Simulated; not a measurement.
# CdCl2: the cost of one run

Program: an electronic-structure code. Level of theory: DFT PBE, scalar-relativistic, plane waves, PAW. These are calculated values, not measurements.

### Step 1. Starting point

Symmetry: R-3m, No. 166, trigonal system. The conventional cell has a = 3.553 Å, b = 3.553 Å, c = 20.002 Å, α = 90.00°, β = 90.00°, γ = 120.00°. Co (site symmetry -3m) is surrounded by 6 Cl at 2.44 Å. Cl (site symmetry 3m) has 3 Co at 2.44 Å as nearest neighbours.

As a file:

```
Co Cl
1.0
     1.77633    1.02556    6.66747
    -1.77633    1.02556    6.66747
     0.00000   -2.05113    6.66747
Co Cl
1 2
Direct
  0.00000 0.00000 0.00000
  0.73284 0.73284 0.73284
  0.26716 0.26716 0.26716
```

It goes back to an entry of the Materials Project, which need not be the stable form.

This cell was relaxed beforehand with the same method: volume 24.29 Å³/atom, gap on the mesh 0.39 eV, site moments up to 2.5 μB.

### Step 2. The substitution Co → Cd

CdCl2 starts from the relaxed positions of CoCl2, with all lengths scaled by 1.035, a guess from tabulated radii.

### Step 3. Probe: one point at the start (CdCl2)

Contents of input.yaml:

```yaml
crystal:
  lattice:
    - [1.8392113103, 1.0618691451, 6.9035040942]
    - [-1.8392113103, 1.0618691451, 6.9035040942]
    - [0.0, -2.1237382902, 6.9035040942]
  atoms:
    - { symbol: Cd, position: [0.0, 0.0, 0.0] }
    - { symbol: Cl, position: [0.7328357116, 0.7328357116, 0.7328357116] }
    - { symbol: Cl, position: [0.2671642884, 0.2671642884, 0.2671642884] }
basis:
  ecutwfc: 420
kpoints:
  mp_grid: { grid: [6, 6, 6] }
hamiltonian:
  xc: pbe
scf:
  occupations: { method: gaussian, width: 0.1 }
output:
  forces: true
  stress: true
  eigenvalues: true
```

Q: Estimate wall time and peak memory on 1 thread of an x86-64 CPU, shared host.

About 1.3 s, with a peak of 0.39 GiB.
